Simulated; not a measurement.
**Two states of CuIr2S4**

```yaml
crystal:
  lattice:
    - [-0.02954, 4.96219, 5.24916]
    - [4.74750, 0.00878, 5.21084]
    - [4.73595, 4.91232, 0.02034]
  atoms:
    - { symbol: Cu, position: [0.01749, 0.97441, 0.98528] }
    - { symbol: Cu, position: [0.20220, 0.26989, 0.25911] }
    - { symbol: Ir, position: [0.59773, 0.66658, 0.58877] }
    - { symbol: S, position: [0.13423, 0.68008, 0.57317] }
    - { symbol: Ir, position: [0.64034, 0.61264, 0.09063] }
    - { symbol: Ir, position: [0.65149, 0.14630, 0.59144] }
    - { symbol: S, position: [0.39838, 0.38658, 0.39184] }
    - { symbol: S, position: [0.40115, 0.91422, 0.83880] }
    - { symbol: Ir, position: [0.39790, 0.38427, 0.84851] }
    - { symbol: S, position: [0.91585, 0.37330, 0.87173] }
    - { symbol: S, position: [0.85070, 0.37643, 0.38332] }
    - { symbol: S, position: [0.90219, 0.87179, 0.85979] }
    - { symbol: S, position: [0.34647, 0.88296, 0.39348] }
    - { symbol: S, position: [0.85607, 0.84733, 0.43771] }
```

Method: PBE; PAW, plane waves to 420 eV, 3×3×3 (shifted by 0, 0.5, 0 steps) mesh, cold occupations (width 0.0351 eV), atoms fixed. The cell carries a charge of +2 e on a uniform background.

State A: Ir9 down (collinear spin). State B: no moments (no spin polarisation).

Question: Compare the two self-consistent states.

Answer: State A is lower by 1.3 meV an atom at zero smearing. So small a gap isn't resolved on this mesh where a state is a metal.

| state | free energy (meV/atom) | largest moment in a small sphere (μB) | net moment (μB/cell) | gap on mesh (eV) | pressure (GPa) | largest force (eV/Å) |
| --- | --- | --- | --- | --- | --- | --- |
| A | 0.0 | 0.59 | 1.10 | metal | n/a | 4.21 |
| B | 1.3 | 0.00 | 0.00 | metal | n/a | 4.20 |

Origin: a cell with a point defect, so it need not be a known compound. Caveats: the k mesh is coarse if the cell is a metal; atoms or cell far from equilibrium; charged cell with a uniform background; many states at the Fermi level without spin polarisation, so a magnetic state may lie lower.

Cost: of two timed runs behind this (inputs of 14 atoms), the shorter needed 27 s of wall time and the longer 2.4 min, on 2 threads of Arm Neoverse V2. Launch command: `dft run input.yaml --threads 2 --pin off --max-ram 5120MiB --backend cpu --events-out ev --progress --plain --runs-dir out`. The hosts were shared with other jobs. The program was a development build.
